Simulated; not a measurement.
The calculation used DFT PBE, scalar-relativistic, plane waves, PAW, and for the lanthanide a 4f-in-core norm-conserving potential. All cells share a 690 eV cutoff and Γ-centred k meshes spaced about 0.3 Å⁻¹ or finer (0.25 for metals, 2π included). No spin polarisation.

These are static total energies at zero pressure.

Compare these two cells of HoSiI₄, each relaxed at this level.

A.

```
Ho Si I
1.0
     8.09884    0.00000    0.00000
     0.00000    4.29688    0.00000
    -3.84820    0.00000    7.77534
Ho Si I
1 1 4
Cartesian
  2.1253 2.1484 3.8877
  0.0000 0.0000 0.0000
  3.4937 0.0000 2.2546
  4.5391 2.1484 5.7683
  -0.2885 2.1484 2.0071
  0.7570 0.0000 5.5207
```

B.

```
Ho Si I
1.0
     4.67289    2.69789    3.35593
    -4.67289    2.69789    3.35593
     0.00000   -5.39579    3.35593
Ho Si I
1 1 4
Direct
  0.33143 0.33143 0.33143
  0.05894 0.05894 0.05894
  0.34118 0.80057 0.34118
  0.34118 0.34118 0.80057
  0.80057 0.34118 0.34118
  0.81719 0.81719 0.81719
```

Problem. Which is lower in energy, and by how much?

Solution. A is lower, by 140 meV/atom. A has space group P2/m (No. 10), 45.1 Å³/atom and no gap on its mesh; B has space group R3m (No. 160), 42.3 Å³/atom and no gap. Counting I or Si atoms around Ho (for each partner element, those within 1.25 times its shortest distance or 1.15 times the sum of covalent radii, where it is the nearest in units of that sum or under 1.3), A has Ho 6 and B has Ho 7. Both come from trial cells of a structure search.

Weakly bound directions are ill-defined at this level, which has no dispersion term (P2/m), and this can change margins and order among such cells. These runs have no spin–orbit coupling, which can matter for I. In P2/m, R3m an odd number of valence electrons (the lanthanide is held trivalent, its 4f shell in the core) allows no gap without spin; another valence of the lanthanide, a larger cell or a magnetic state could open one. Cells relaxed within their symmetry can be saddle points.

The lanthanide is trivalent by construction, without f bands, f moments or other valences.

Run times: of two of the runs behind this (PBE cell relaxation; inputs of 6 atoms), the shorter needed 7.8 min of wall time and the longer 14 min, on 1 to 4 threads of Intel Xeon at 2.5 GHz (Skylake/Cascade Lake). Launch command of the longer: `dft run input.yaml --threads 1 --pin off --max-ram 2816MiB --backend cpu --events-out ev --progress --plain --runs-dir out`. The hosts were shared with other jobs. The program was a development build.
